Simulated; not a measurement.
All numbers below come from DFT PBE, scalar-relativistic, plane waves, PAW. All cells share a 420 eV cutoff and Γ-centred k meshes spaced at most about 0.3 Å⁻¹ (about 0.25 or finer for metals, 2π included). No spin polarisation in the final relaxations.

All energies are static (0 K, no zero-point motion).

Two forms of Si2GeN were relaxed alike.

A.

```yaml
crystal:
  lattice:
    - [-1.67759, 1.67759, 5.07109]
    - [1.67759, -1.67759, 5.07109]
    - [1.67759, 1.67759, -5.07109]
  atoms:
    - { symbol: Si, position: [0.25000, 0.75000, 0.50000] }
    - { symbol: Si, position: [0.75000, 0.25000, 0.50000] }
    - { symbol: Ge, position: [0.00000, 0.00000, 0.00000] }
    - { symbol: N, position: [0.50000, 0.50000, 0.00000] }
```

B.

```yaml
crystal:
  lattice:
    - [4.78803, 0.00000, 0.00000]
    - [0.00000, 4.78803, 0.00000]
    - [0.00000, 0.00000, 2.54031]
  atoms:
    - { symbol: Si, position: [0.50000, 0.00000, 0.00000] }
    - { symbol: Si, position: [0.00000, 0.50000, 0.00000] }
    - { symbol: Ge, position: [0.00000, 0.00000, 0.00000] }
    - { symbol: N, position: [0.50000, 0.50000, 0.50000] }
```

Question: Which is lower in energy, and by how much?

Answer: A is lower, by 201 meV/atom. A has space group I4/mmm (No. 139), 14.3 Å³/atom and no gap on its mesh; B has space group P4/mmm (No. 123), 14.6 Å³/atom and no gap. Counting Ge or Si atoms around N (for each partner element, those within 1.25 times its shortest distance or 1.15 times the sum of covalent radii, where it is the nearest in units of that sum or under 1.3; the shortest distance is added where it exceeds 1.18 times the sum of covalent radii), A has N 4 from 2.4 Å and B has N 8 from 2.7 Å. A holds Si–Si nets (shortest 2.37 Å); B holds Si–Si chains (shortest 2.54 Å) and Ge–Ge chains (shortest 2.54 Å). Even the lower one lies +1.05 eV/atom against the reference forms of the elements (uncorrected), so neither is stable at this level. Both come from invented guesses. A third cell relaxed alike, in P-4m2, lies 0.81 eV/atom below the lower of the two.

No dispersion correction is applied, so the spacing and binding between layers, chains or molecules are poorly described (I4/mmm), and this can change margins and order among such cells. In I4/mmm, P4/mmm an odd number of electrons in the primitive cell allows no gap without spin; a larger cell or a magnetic state could open one. A magnetic state wasn't ruled out in cells without spin, among them I4/mmm, P4/mmm. Cells relaxed within their symmetry can be saddle points.

Timing: 3 of the runs behind this (PBE cell relaxation; inputs of 4 atoms) took 3.3 to 17 min of wall time each, on one thread of Intel Xeon at 2.5 GHz (Skylake/Cascade Lake). Launch command: `dft run input.yaml --threads 1 --pin off --max-ram 2560MiB --backend cpu --events-out ev --progress --plain --runs-dir out`. The hosts were shared, and the program was a development build.
